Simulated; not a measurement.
The elements of this relaxed trial crystal are hidden behind letters.

```
lattice vectors (Å)
   5.3956    0.0000    0.0000
  -2.6978    4.6727    0.0000
   0.0000    0.0000    4.0692
fractional positions
X 0.3333 0.6667 0.5000
X 0.6667 0.3333 0.5000
X 0.0000 0.0000 0.5000
Z 0.3561 0.0000 0.0000
Z 0.0000 0.3561 0.0000
Z 0.6439 0.6439 0.0000
Q 0.0000 0.0000 0.0000
```

All numbers below come from DFT PBE, scalar-relativistic, plane waves, PAW. The final run on the 7-atom cell used 420 eV, a Γ-centred 6×6×8 mesh, 0.10 eV smearing and no spin polarisation.

| Quantity | Value |
| --- | --- |
| Space group | P-62m (No. 189) |
| Conventional cell | a = 5.396 Å, c = 4.069 Å |
| Volume per atom | 14.66 Å³ |
| Density | 10.38 g/cm³ |
| Energy over the elements | −0.32 eV/atom |
| Gap on the 6×6×8 mesh of the 7-atom cell | 0 eV (a metal) |

Energies are uncorrected and count from the elements' standard states at the same level.

**Question.** X is a d-block element of period 6, Z is a p-block element of period 3 and Q is a p-block element of period 2. Which elements are they?

**Answer.** X = Ta, Z = Si, Q = N, so the formula is Ta3Si3N. Density times volume gives a mean mass of 10.38 × 14.66/1.6605 = 91.6 u per atom, and this set has 91.6 u. Ta on a site of symmetry -6 has 6 Si at 2.68 Å and 6 Ta at 3.12 Å; Si has 1 N at 1.92 Å and 6 Ta at 2.68–2.80 Å; around N lie 3 Si at 1.92 Å and 2 Ta at 2.03 Å; 1 more site not described. Other sets within the hints have nearly the same mass, so mass alone doesn't settle it; this one was computed.

Spin–orbit coupling, which can matter for Ta, is left out. A later test with randomly moved atoms came back to the same energy, though modes that don't fit the test's cell weren't probed. Another cell of the same search, in R3m, lies 56 meV/atom lower, so this cell isn't the stable form at this level.

Wall-clock times with 7 atoms in the input, where recorded: PBE single point (2 runs), 24 to 25 s each; PBE cell relaxation (3 runs), 39 to 62 s each. They ran on one thread of Intel Xeon Platinum 8259CL (Skylake/Cascade Lake). Launch command: `dft run input.yaml --threads 1 --pin off --max-ram 2560MiB --backend cpu --events-out ev --progress --plain --runs-dir out`. The times give a sense of scale, and aren't a controlled comparison. The hosts were shared, so the times are rough. The program was a development build.
